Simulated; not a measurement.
BaF2 in the fluorite structure, relaxed with r2SCAN. It is cubic, Fm-3m (No. 225); a = 6.194 Å in the conventional setting, 19.81 Å³ an atom. Ba has 8 F at 2.68 Å; F has 4 Ba at 2.68 Å.

The questions ask for values computed with a plane-wave code on this geometry. Calculated for a static, non-magnetic cell.

Task: Is there a gap with r2SCAN, and of what kind?

Result: r2SCAN gives an indirect gap of 7.41 eV, from K–Γ (0.40 of the way from K) to Γ; the least direct gap is 7.52 eV at Γ.

Task: What does PBE+SOC give for the gap (8×8×8 mesh)?

Result: With PBE+SOC the valence top lies at K–Γ (0.40 of the way from K) and the conduction bottom at Γ, 6.83 eV higher; the smallest vertical gap, at Γ, is 6.90 eV. Spin-orbit coupling itself accounts for -0.01 eV. The gap differs by -0.58 eV from r2SCAN's.

Task: What does HSE06 give for the gap (6×6×6 mesh)?

Result: The HSE06 gap is indirect, 8.77 eV (K–Γ (0.40 of the way from K) to Γ), below the direct gap of 8.88 eV at Γ. The gap differs by +1.36 eV from r2SCAN's.

Task: What does PBE0 give for the gap (6×6×6 mesh)?

Result: The PBE0 gap is indirect, 9.53 eV (K–Γ (0.40 of the way from K) to Γ), below the direct gap of 9.64 eV at Γ. The gap differs by +2.12 eV from r2SCAN's.

Task: What does G0W0@PBE with 177 empty bands, a screening cutoff of 120 eV and a 4×4×4 mesh give?

Result: 9.47 eV (the shift on the mesh added to PBE's least gap). The quasiparticle gap on this mesh is 9.48 eV (K–Γ (0.33 of the way from K) to Γ), against 6.84 eV from PBE: +2.64 eV. Renormalisation factors Z lie between 0.78 and 0.88. G0W0 here is at a finite number of bands, screening cutoff and k mesh, not at the basis limit.

Task: Roughly how does the cost of the HSE06 run (6×6×6) compare with r2SCAN's (8×8×8)?

Result: About 30 times as much (90 core-seconds against 2.9 core-seconds, on a shared machine).

Task: What are ε∞ and the Born charges with r2SCAN?

Result: The electronic dielectric tensor ε∞ is 2.27 in all directions. Born charges, averaged over directions: Ba +2.58, F -1.29 e.

Only the levels marked +SOC include spin-orbit coupling.

Where an edge lies off the special points, it is a point of the mesh or the k point where a search put PBE's edge or least direct gap, reused for the other functionals, whose own edges may lie a little apart; PBE's own value is read along its path and can be a few hundredths of an eV high.

The meshes of the hybrids are coarse, so their gaps aren't converged to the digits shown.
